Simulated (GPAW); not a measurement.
# CoP (Fm-3m) in GPAW: convergence with smearing width (eV)

Aim: find how far smearing width (eV) must go before the results for CoP settle, at LDA. This setting moves, with any that are tied to it; all else stays.

All numbers are computed with GPAW 26.7.0; they aren't measurements. Logs are shortened: lines on timing, memory, paths and dates and some standing lists are left out, and cuts for length are marked. The log counts tension as positive stress, the text compression.

### Step 1. Starting point

It takes space group Fm-3m (No. 225, cubic). The conventional cell has a = 4.622 Å, b = 4.622 Å, c = 4.622 Å, α = 90.00°, β = 90.00°, γ = 90.00°. Co (site symmetry m-3m) is surrounded by 6 P at 2.31 Å. P (site symmetry m-3m) is surrounded by 6 Co at 2.31 Å.

The cell was built by a generator and needn't be a form met in nature.

### Step 2. With smearing width (eV) 0.5

Input file run.py:

```python
from ase import Atoms
from ase.dft.bandgap import bandgap
from ase.io import write
from ase.units import GPa
from gpaw import GPAW, PW

atoms = Atoms(['Co', 'P'],
              cell=[[0.0, 2.31079, 2.31079],
                    [2.31079, 0.0, 2.31079],
                    [2.31079, 2.31079, 0.0]],
              scaled_positions=[[0.5, 0.5, 0.5],
                                [0.0, 0.0, 0.0]],
              pbc=True)
atoms.set_initial_magnetic_moments([2.0, 0.0])

calc = GPAW(mode=PW(600),
            xc='LDA',
            kpts={'size': (8, 8, 8), 'gamma': True},
            occupations={'name': 'fermi-dirac', 'width': 0.5},
            nbands=17,
            convergence={'density': 1e-05, 'energy': 1e-05},
            maxiter=100,
            txt='gpaw.txt')
atoms.calc = calc
energy = atoms.get_potential_energy()
forces = atoms.get_forces()
stress = atoms.get_stress()
calc.write('gs.gpw')
write('result.traj', atoms)
print(f'Energy: {energy:.6f} eV')
print('Forces (eV/A):')
print(forces.round(4))
print('Stress (GPa):', (stress / GPa).round(3))
print('Moments:', calc.get_magnetic_moments().round(3))
print('Fermi level:', round(calc.get_fermi_level(), 4), 'eV')
print(f'Gap: {bandgap(calc)[0]:.4f} eV, direct: {bandgap(calc, direct=True)[0]:.4f} eV')
```

Potentials or basis: the program's PAW data sets (release 1.2.1) made for this functional, pw.

Command:

```console
> OMP_NUM_THREADS=1 python run.py
```

gpaw.txt:

```text
__  _  _
 | _ |_)|_||  |
 |__||  | ||/\| - 26.7.0

Input parameters:
  mode=PW(ecut=600.0),
  convergence={'density': 1e-05, 'energy': 1e-05},
  kpts=MonkhorstPack(size=(8, 8, 8), gamma=True),
  maxiter=100,
  nbands=17,
  occupations=Occupations(name='fermi-dirac', width=0.5),
  xc=XC(name='LDA')

Diagonalizing LCAO Hamiltonian
Converting LCAO to pw mode

               Co

       P

Atoms  # Å, Bohr magnetons
|   | symbol |        x |        y |        z |    initial magnetic moments |
|---|--------|----------|----------|----------|-----------------------------|
| 0 |     Co | 2.310790 | 2.310790 | 2.310790 | ( 0.0000,  0.0000,  2.0000) |
| 1 |      P | 0.000000 | 0.000000 | 0.000000 | ( 0.0000,  0.0000,  0.0000) |

Unit cell  # Å
| periodic |        x |        y |        z |  lengths |    angles |
|----------|----------|----------|----------|----------|-----------|
|      yes | 0.000000 | 2.310790 | 2.310790 | 3.267951 | 60.000000 |
|      yes | 2.310790 | 0.000000 | 2.310790 | 3.267951 | 60.000000 |
|      yes | 2.310790 | 2.310790 | 0.000000 | 3.267951 | 60.000000 |

Number of symmetries: 48
Symmetry operations  # r_c * U_cc + t_c -> r_c
|    | kind |            matrix            |
|----|------|------------------------------|
|  0 |  σ   |  1, 0, 0,  1, 0,-1,  1,-1, 0 |
|  1 |  C2  |  1, 0, 0,  1,-1, 0,  1, 0,-1 |
|  2 |  E   |  1, 0, 0,  0, 1, 0,  0, 0, 1 |
|  3 |  σ   |  1, 0, 0,  0, 0, 1,  0, 1, 0 |
|  4 |  C4  |  1, 0,-1,  1, 0, 0,  1,-1, 0 |
|  5 |  S6  |  1, 0,-1,  1,-1, 0,  1, 0, 0 |
|  6 |  σ   |  1, 0,-1,  0, 1,-1,  0, 0,-1 |
|  7 |  C3  |  1, 0,-1,  0, 0,-1,  0, 1,-1 |
|  8 |  S6  |  1,-1, 0,  1, 0, 0,  1, 0,-1 |
|  9 |  C4  |  1,-1, 0,  1, 0,-1,  1, 0, 0 |
| 10 |  C3  |  1,-1, 0,  0,-1, 1,  0,-1, 0 |
| 11 |  σ   |  1,-1, 0,  0,-1, 0,  0,-1, 1 |
| 12 |  σ   |  0, 1, 0,  1, 0, 0,  0, 0, 1 |
| 13 |  C4  |  0, 1, 0,  0, 1,-1, -1, 1, 0 |
| 14 |  C3  |  0, 1, 0,  0, 0, 1,  1, 0, 0 |
| 15 |  S6  |  0, 1, 0, -1, 1, 0,  0, 1,-1 |
| 16 |  C2  |  0, 1,-1,  1, 0,-1,  0, 0,-1 |
| 17 |  σ   |  0, 1,-1,  0, 1, 0, -1, 1, 0 |
| 18 |  S4  |  0, 1,-1,  0, 0,-1,  1, 0,-1 |
| 19 |  C4  |  0, 1,-1, -1, 1, 0,  0, 1, 0 |
| 20 |  C3  |  0, 0, 1,  1, 0, 0,  0, 1, 0 |
| 21 |  σ   |  0, 0, 1,  0, 1, 0,  1, 0, 0 |
| 22 |  S6  |  0, 0, 1,  0,-1, 1, -1, 0, 1 |
| 23 |  C4  |  0, 0, 1, -1, 0, 1,  0,-1, 1 |
| 24 |  S4  |  0, 0,-1,  1, 0,-1,  0, 1,-1 |
| 25 |  C3  |  0, 0,-1,  0, 1,-1,  1, 0,-1 |
| 26 |  C2  |  0, 0,-1,  0,-1, 0, -1, 0, 0 |
| 27 |  S6  |  0, 0,-1, -1, 0, 0,  0,-1, 0 |
| 28 |  S4  |  0,-1, 1,  1,-1, 0,  0,-1, 0 |
| 29 |  C4  |  0,-1, 1,  0, 0, 1, -1, 0, 1 |
| 30 |  C2  |  0,-1, 1,  0,-1, 0,  1,-1, 0 |
| 31 |  σ   |  0,-1, 1, -1, 0, 1,  0, 0, 1 |
| 32 |  C3  |  0,-1, 0,  1,-1, 0,  0,-1, 1 |
| 33 |  S6  |  0,-1, 0,  0, 0,-1, -1, 0, 0 |
| 34 |  S4  |  0,-1, 0,  0,-1, 1,  1,-1, 0 |
| 35 |  C2  |  0,-1, 0, -1, 0, 0,  0, 0,-1 |
| 36 |  C2  | -1, 1, 0,  0, 1, 0,  0, 1,-1 |
| 37 |  S6  | -1, 1, 0,  0, 1,-1,  0, 1, 0 |
| 38 |  S4  | -1, 1, 0, -1, 0, 1, -1, 0, 0 |
| 39 |  C3  | -1, 1, 0, -1, 0, 0, -1, 0, 1 |
| 40 |  S6  | -1, 0, 1,  0, 0, 1,  0,-1, 1 |
| 41 |  C2  | -1, 0, 1,  0,-1, 1,  0, 0, 1 |
| 42 |  C3  | -1, 0, 1, -1, 1, 0, -1, 0, 0 |
| 43 |  S4  | -1, 0, 1, -1, 0, 0, -1, 1, 0 |
| 44 |  C2  | -1, 0, 0,  0, 0,-1,  0,-1, 0 |
| 45 |  i   | -1, 0, 0,  0,-1, 0,  0, 0,-1 |
| 46 |  σ   | -1, 0, 0, -1, 1, 0, -1, 0, 1 |
[... 94 lines left out ...]
    |    d |        |       0.000 |    0.953 |

    Using partial waves for P as LCAO basis

Reference energy: -47110.872511  # eV

eigensolver:
  PPCG
  Converge bands: occupied
  niter=2

density mixing:
  MSR1-Mixer
  Pratt-step length: 0.05
  Maximum mixing coefficient: 0.75
  Old densities: 10
  SVD Regularization: 0.005
  Good broyden scale: 1.0
  Trust region scale: 1.0
  Backstep threshold: 4.0
  History deletion threshold: 6.0
  Fourier metric: weight=20.0, sigma=0.015

occupation numbers:
  Fermi-Dirac:
    width: 0.5000  # eV

poisson solver:
  ecut: 4800.0  # eV

xc functional:
  name: None

convergence criteria:
- Maximum integral of absolute [dens]ity change: 1e-05 electrons / valence electron
- Maximum [total energy] change in last 3 cyles: 1e-05 eV / valence electron
- Maximum integral of absolute [eigenst]ate change: 4e-08 eV^2 / valence electron
maximum number of iterations: 100

SCF iterations
|iter     | |      energy | eigst |  dens |  magmom |
|---------|-|-------------|-------|-------|---------|
|iter:   1| |  -15.737469 | +0.59 |       |  +2.0024|
|iter:   2| |  -15.624483 | -1.54 | -0.84 |  +1.9489|
|iter:   3| |  -15.622564 | -2.52 | -0.92 |  +1.6354|
|iter:   4| |  -15.699138 | -2.57 | -1.10 |  +1.0176|
|iter:   5| |  -15.743932 | -2.60 | -1.48 |  +0.3729|
|iter:   6| |  -15.754351 | -2.72 | -1.66 |  -0.1743|
|iter:   7| |  -15.761986 | -3.72 | -1.87 |  -0.1210|
|iter:   8| |  -15.764282 | -4.26 | -2.34 |  -0.0179|
|iter:   9| |  -15.763681 | -5.59 | -2.97 |  +0.0061|
|iter:  10| |  -15.763735 | -6.43 | -3.51 |  +0.0009|
|iter:  11| |  -15.763744c| -7.35 | -4.05 |  -0.0006|
|iter:  12| |  -15.763745c| -8.94c| -4.60 |  -0.0002|
|iter:  13| |  -15.763745c| -9.68c| -5.13c|  +0.0000|

Converged in 13 steps
Energy contributions relative to reference atoms: (reference = -47110.872511)

Energy contributions:
  Kinetic:          20.355994
  Coulomb:         -16.074380
  Zero:             -0.085070
  External:          0.000000
  Xc:              -19.178656
  Entropy:          -1.563267
  Spinorbit:         0.000000
  ----------------------------
  Free energy:     -16.545379
  Extrapolated:    -15.763745

dipole moment: (-12.498640, -12.498640, -12.498640)  # |e|*Ang

Total magnetic moment: (0.000000, 0.000000, 0.000015)

Local magnetic moments
|        x |        y |         z |
|----------|----------|-----------|
| 0.000000 | 0.000000 |  0.000017 |  # Co   0
| 0.000000 | 0.000000 | -0.000004 |  # P    1

Fermi level: 10.079
Eigenvalues  # (at kpt = [0.000, 0.000, 0.000])
| band index |      eig [eV] | occ [0-1] |      eig [eV] | occ [0-1] |
|------------|---------------|-----------|---------------|-----------|
|          0 |        -4.167 |     1.000 |        -4.167 |     1.000 |
|          1 |         7.798 |     0.990 |         7.798 |     0.990 |
|          2 |         7.798 |     0.990 |         7.798 |     0.990 |
|          3 |         7.798 |     0.990 |         7.798 |     0.990 |
|          4 |         7.804 |     0.990 |         7.804 |     0.990 |
|          5 |         7.804 |     0.990 |         7.804 |     0.990 |
|          6 |        11.605 |     0.045 |        11.605 |     0.045 |
|          7 |        11.605 |     0.045 |        11.605 |     0.045 |
|          8 |        11.605 |     0.045 |        11.605 |     0.045 |
|          9 |        19.561 |     0.000 |        19.561 |     0.000 |
|         10 |        20.505 |     0.000 |        20.505 |     0.000 |
|         11 |        20.505 |     0.000 |        20.505 |     0.000 |
|         12 |        20.505 |     0.000 |        20.505 |     0.000 |
|         13 |        22.508 |     0.000 |        22.508 |     0.000 |
|        ... |               |           |               |           |
|         16 |        26.470 |     0.000 |        26.470 |     0.000 |

No gap
No difference between direct/indirect transitions

Forces  # eV/Ang
|        x |        y |        z |
|----------|----------|----------|
|  0.00000 | -0.00000 | -0.00000 |  # Co   0
| -0.00000 |  0.00000 |  0.00000 |  # P    1

Stress tensor  # eV/Ang^3
|        x |         y |         z |
|----------|-----------|-----------|
| 0.019317 |  0.000000 |  0.000000 |
| 0.000000 |  0.019317 | -0.000000 |
| 0.000000 | -0.000000 |  0.019317 |

# Writing to gs.gpw (mode='')
```

stdout:

```text
Energy: -15.763745 eV
Forces (eV/A):
[[ 0. -0. -0.]
 [-0.  0.  0.]]
Stress (GPa): [ 3.095  3.095  3.095 -0.     0.     0.   ]
Moments: [ 0. -0.]
Fermi level: 10.0794 eV
Gap: 0.0000 eV, direct: 0.0000 eV
```

Wall time 20 s (1 thread of Arm Neoverse V1, shared host); peak memory 0.15 GiB.

Results:

| Property | Result |
| --- | --- |
| Free energy | -16.5454 eV |
| Pressure | -3.1 GPa |
| Band gap on the k mesh | none (metal or under the smearing width) |
| Net moment | 0.00 μB per cell |

### Step 3. With smearing width (eV) 0.3

run.py, as its differences from that of step 2:

```diff
@@ -18,3 +18,3 @@
             kpts={'size': (8, 8, 8), 'gamma': True},
-            occupations={'name': 'fermi-dirac', 'width': 0.5},
+            occupations={'name': 'fermi-dirac', 'width': 0.3},
             nbands=17,
```

Potentials or basis: the program's PAW data sets (release 1.2.1) made for this functional, pw.

Command:

```console
> OMP_NUM_THREADS=1 python run.py
```

Wall time 21 s (1 thread of Arm Neoverse V1, shared host); peak memory 0.15 GiB.

What came out:

```yaml
Free_energy: -16.0263 eV
Pressure: -7.5 GPa
Band_gap_on_the_k_mesh: none (metal or under the smearing width)
Net_moment: 0.00 μB per cell
```

### Step 4. With smearing width (eV) 0.2

run.py, as its differences from that of step 3:

```diff
@@ -18,3 +18,3 @@
             kpts={'size': (8, 8, 8), 'gamma': True},
-            occupations={'name': 'fermi-dirac', 'width': 0.3},
+            occupations={'name': 'fermi-dirac', 'width': 0.2},
             nbands=17,
```

Command:

```console
> OMP_NUM_THREADS=1 python run.py
```

Wall time 21 s (1 thread of Arm Neoverse V1, shared host); peak memory 0.15 GiB.

It converged, with:

| Item | Value |
| --- | --- |
| Free energy | -15.8567 eV |
| Pressure | -9.3 GPa |
| Band gap on the k mesh | none (metal or under the smearing width) |
| Net moment | 0.00 μB per cell |

### Step 5. With smearing width (eV) 0.15

run.py, as its differences from that of step 4:

```diff
@@ -18,3 +18,3 @@
             kpts={'size': (8, 8, 8), 'gamma': True},
-            occupations={'name': 'fermi-dirac', 'width': 0.2},
+            occupations={'name': 'fermi-dirac', 'width': 0.15},
             nbands=17,
```

Command:

```console
> OMP_NUM_THREADS=1 python run.py
```

Run time: 21 s. Hardware: 1 thread of Arm Neoverse V1, shared host; peak memory 0.15 GiB.

The run converged. Its results:

| Quantity | Value |
| --- | --- |
| Free energy | -15.7974 eV |
| Pressure | -10.0 GPa |
| Band gap on the k mesh | none (metal or under the smearing width) |
| Net moment | 0.00 μB per cell |

### Step 6. With smearing width (eV) 0.1

run.py, as its differences from that of step 5:

```diff
@@ -18,3 +18,3 @@
             kpts={'size': (8, 8, 8), 'gamma': True},
-            occupations={'name': 'fermi-dirac', 'width': 0.15},
+            occupations={'name': 'fermi-dirac', 'width': 0.1},
             nbands=17,
```

Potentials or basis: the program's PAW data sets (release 1.2.1) made for this functional, pw.

Command:

```console
> OMP_NUM_THREADS=1 python run.py
```

Wall time 20 s (1 thread of Arm Neoverse V1, shared host); peak memory 0.15 GiB.

It converged, with:

```
Free energy            : -15.7558 eV
Pressure               : -10.5 GPa
Band gap on the k mesh : none (metal or under the smearing width)
Net moment             : 0.00 μB per cell
```

### Step 7. With smearing width (eV) 0.05

run.py, as its differences from that of step 6:

```diff
@@ -18,3 +18,3 @@
             kpts={'size': (8, 8, 8), 'gamma': True},
-            occupations={'name': 'fermi-dirac', 'width': 0.1},
+            occupations={'name': 'fermi-dirac', 'width': 0.05},
             nbands=17,
```

Command:

```console
> OMP_NUM_THREADS=1 python run.py
```

Wall time 22 s (1 thread of Arm Neoverse V1, shared host); peak memory 0.15 GiB.

Results (log left out):

| Item | Value |
| --- | --- |
| Free energy | -15.7307 eV |
| Pressure | -10.8 GPa |
| Band gap on the k mesh | none (metal or under the smearing width) |
| Net moment | 0.00 μB per cell |

### Step 8. With smearing width (eV) 0.025

run.py, as its differences from that of step 7:

```diff
@@ -18,3 +18,3 @@
             kpts={'size': (8, 8, 8), 'gamma': True},
-            occupations={'name': 'fermi-dirac', 'width': 0.05},
+            occupations={'name': 'fermi-dirac', 'width': 0.025},
             nbands=17,
```

Command:

```console
> OMP_NUM_THREADS=1 python run.py
```

Run time: 23 s. Hardware: 1 thread of Arm Neoverse V1, shared host; peak memory 0.15 GiB.

It converged, with:

```
Free energy            : -15.7228 eV
Pressure               : -10.8 GPa
Band gap on the k mesh : none (metal or under the smearing width)
Net moment             : -0.10 μB per cell
Site moments           : Co -0.08; P -0.01 μB
```

### Step 9. With smearing width (eV) 0.01

run.py, as its differences from that of step 8:

```diff
@@ -18,3 +18,3 @@
             kpts={'size': (8, 8, 8), 'gamma': True},
-            occupations={'name': 'fermi-dirac', 'width': 0.025},
+            occupations={'name': 'fermi-dirac', 'width': 0.01},
             nbands=17,
```

Potentials or basis: the program's PAW data sets (release 1.2.1) made for this functional, pw.

Command:

```console
> OMP_NUM_THREADS=1 python run.py
```

Run time: 31 s. Hardware: 1 thread of Arm Neoverse V1, shared host; peak memory 0.15 GiB.

Results (log left out):

```
Free energy            : -15.7201 eV
Pressure               : -10.7 GPa
Band gap on the k mesh : none (metal or under the smearing width)
Net moment             : 0.19 μB per cell
Site moments           : Co +0.16; P +0.01 μB
```

### Step 10. The series at a glance

```
smearing width (eV)  energy less the tightest run, at zero smearing (meV/atom)  pressure (GPa)  largest site moment (μB)  SCF cycles  CPU time (s)  peak memory (GiB)
                0.5                                                     -22.10           -3.09                      0.00          13            20               0.15
                0.3                                                      -1.92           -7.55                      0.00          14            21               0.15
                0.2                                                      -0.53           -9.34                      0.00          14            21               0.15
               0.15                                                      -1.07          -10.03                      0.00          14            21               0.15
                0.1                                                      -1.73          -10.52                      0.00          13            20               0.15
               0.05                                                      -0.93          -10.78                      0.00          14            22               0.15
              0.025                                                      -0.14          -10.83                      0.08          15            23               0.15
               0.01                                                       0.00          -10.74                      0.16          20            31               0.15
```

Against the tightest run, the energy stays within 1 meV/atom from 0.05 on; the pressure stays within 0.1 GPa from 0.05 on. Not settled before the last step: the largest site moment (to 0.02 μB). Narrower smearing needs a denser k mesh, so at a fixed mesh the narrowest width isn't the most accurate. The tightest run that finished is the yardstick and may itself not be fully converged.
